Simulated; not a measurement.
## B5Ru3: a first pass over candidate cells

All numbers below come from DFT PBE, scalar-relativistic, plane waves, PAW. Each cell gets a short relaxation within its symmetry: 420 eV, a coarse mesh through Γ, smearing of 0.2 eV, at most 16 steps to 0.08 eV/Å and 0.8 GPa. No spin polarisation. Energies are free energies per atom, good to about 0.1 eV/atom between metallic cells, end volumes are rough, and groups of ends are read at 0.1 Å.

The candidates are structure types from databases with the species swapped, cells proposed by chemical analogy and random cells on Wyckoff sites, with guessed sizes.

| # | made from | sites | V start (Å³/atom) |
| --- | --- | --- | --- |
| 1 | proposed by analogy (P-6m2) | B 2g, 2h, 1e; Ru 2g, 1d | 9.4 |
| 2 | random sites (P6/mmm) | B 4h, 1a; Ru 3g | 10.7 |
| 3 | random sites (F-43m) | B 16e, 4c; Ru 4b, 4d, 4a | 12.0 |
| 4 | random sites (F-43m) | B 16e, 4d; Ru 4c, 4b, 4a | 10.5 |
| 5 | proposed by analogy (R3m) | B 3a, 3a, 3a, 3a, 3a; Ru 3a, 3a, 3a | 9.4 |
| 6 | Ga3Pt5 cell (Cmmm) | B 2b, 4e, 4h; Ru 2a, 4j | 8.6 |
| 7 | random sites (Cmmm) | B 8n, 2c; Ru 4f, 2b | 11.0 |
| 8 | Zn5Pd3 cell (P4/mmm) | B 2g, 2g, 1c; Ru 2h, 1d | 9.4 |
| 9 | random sites (P-3m1) | B 1a, 2d, 2c; Ru 1b, 2d | 10.4 |
| 10 | Ti3Al5 cell (P4/mmm) | B 4i, 1a; Ru 1b, 1c, 1d | 10.3 |
| 11 | proposed by analogy (P-62m) | B 2c, 3f; Ru 3g | 9.4 |
| 12 | random sites (P6mm) | B 3c, 1a, 1a; Ru 1a, 2b | 11.0 |
| 13 | random sites (P6/mmm) | B 3f, 2c; Ru 2e, 1a | 10.1 |
| 14 | random sites (Pm-3m) | B 3d, 1a, 1b; Ru 3c | 10.9 |
| 15 | random sites (P-4m2) | B 4k, 1b; Ru 2f, 1d | 9.5 |
| 16 | random sites (P6/mmm) | B 4h, 1a; Ru 3f | 10.6 |
| 17 | random sites (P4/mmm) | B 4k, 1c; Ru 2e, 1b | 11.5 |
| 18 | proposed by analogy (P-6m2) | B 2g, 2h, 1c; Ru 2g, 1d | 9.4 |
| 19 | Ti3Al5 cell (Pmmm) | B 1c, 1a, 1f, 2s; Ru 2r, 1h | 10.3 |
| 20 | random sites (P4/m) | B 4j, 1a; Ru 2f, 1b | 10.3 |
| 21 | random sites (P4/mmm) | B 4l, 1d; Ru 2e, 1a | 11.2 |
| 22 | Ti3Pd5 cell (P4/mmm) | B 2g, 1a, 2h; Ru 2h, 1b | 10.2 |
| 23 | random sites (P6/mmm) | B 3g, 1b, 1a; Ru 3f | 10.8 |
| 24 | random sites (P-6m2) | B 3k, 2g; Ru 3j | 9.5 |
| 25 | Fe5Co3 cell (Im-3m) | B 2a, 8c; Ru 6b | 9.5 |
| 26 | random sites (P4/mmm) | B 1d, 4j; Ru 2g, 1b | 11.7 |
| 27 | random sites (P4/mmm) | B 4o, 1d; Ru 2h, 1a | 10.2 |
| 28 | Al3Ni5 cell (Cmmm) | B 2a, 4e, 4h; Ru 2b, 4j | 9.2 |

Question: Which candidates end lowest after the short relaxation, and how do the others rank?

Answer: The lowest end has space group P-6m2 (No. 187) and 9.3 Å³/atom; only candidate 18 reaches it. The lowest start before relaxing, candidate 18, is that one. 2 other ends lie within 0.1 eV/atom of it, so the top isn't resolved yet.

| # | E start (eV/atom) | E end (eV/atom) | end group | V end (Å³/atom) | finished | same end as |
| --- | --- | --- | --- | --- | --- | --- |
| 18 | 0.02 | 0.00 | P-6m2 | 9.3 | yes | - |
| 1 | 0.07 | 0.06 | P-6m2 | 9.3 | yes | - |
| 5 | 0.07 | 0.06 | R3m | 9.3 | yes | - |
| 11 | 0.41 | 0.37 | P-62m | 8.9 | yes | - |
| 22 | 0.67 | 0.40 | P4/mmm | 8.9 | yes | - |
| 8 | 0.86 | 0.43 | P4/mmm | 9.0 | yes | - |
| 19 | 1.14 | 0.48 | Pmmm | 9.3 | yes | - |
| 9 | 3.36 | 0.49 | P-3m1 | 8.9 | stopped early | - |
| 28 | 0.76 | 0.64 | Cmmm | 9.1 | yes | - |
| 6 | 0.83 | 0.64 | Cmmm | 9.1 | yes | 28 |
| 7 | 3.51 | 0.69 | Cmmm | 10.2 | yes | - |
| 25 | 0.83 | 0.82 | Im-3m | 9.2 | yes | - |
| 10 | 1.36 | 0.85 | P4/mmm | 9.2 | yes | - |
| 12 | 1.79 | 0.88 | P6mm | 12.3 | stopped early | - |
| 14 | 0.96 | 0.90 | Pm-3m | 10.0 | yes | - |
| 16 | 7.60 | 1.09 | P6/mmm | 13.2 | stopped early | - |
| 20 | 4.13 | 1.18 | P4/mmm | 12.8 | stopped early | - |
| 26 | 5.16 | 1.20 | P4/m | 11.6 | yes | - |
| 17 | 6.70 | 1.24 | P4/mmm | 10.4 | stopped early | - |
| 21 | 3.70 | 1.55 | P4/mmm | 14.1 | yes | - |
| 2 | 6.91 | 1.61 | P6/mmm | 13.8 | yes | - |
| 15 | 4.98 | 1.63 | P-4m2 | 15.6 | yes | - |
| 23 | 1.86 | 1.75 | P6/mmm | 11.3 | yes | - |
| 24 | 11.04 | 1.88 | P-6m2 | 15.4 | yes | - |
| 27 | 3.78 | 2.02 | P4/mmm | 15.7 | yes | - |
| 4 | 3.28 | 2.08 | F-43m | 14.8 | yes | - |
| 3 | 2.39 | 2.08 | F-43m | 14.7 | yes | 4 |
| 13 | 6.85 | 2.24 | P6/mmm | 21.6 | yes | - |

Energies count from the lowest end; groups are read at 0.1 Å. Cells stopped early, at the step cap or the time limit, are upper bounds. Ends are matched loosely, so a merged end can be a slightly distorted copy, and ends listed apart can be strained forms of one structure.

The runs shown took about 18 CPU minutes on Arm Neoverse V2, a shared host. Some candidate types were left out of the draw beforehand, so a known form may be missing.
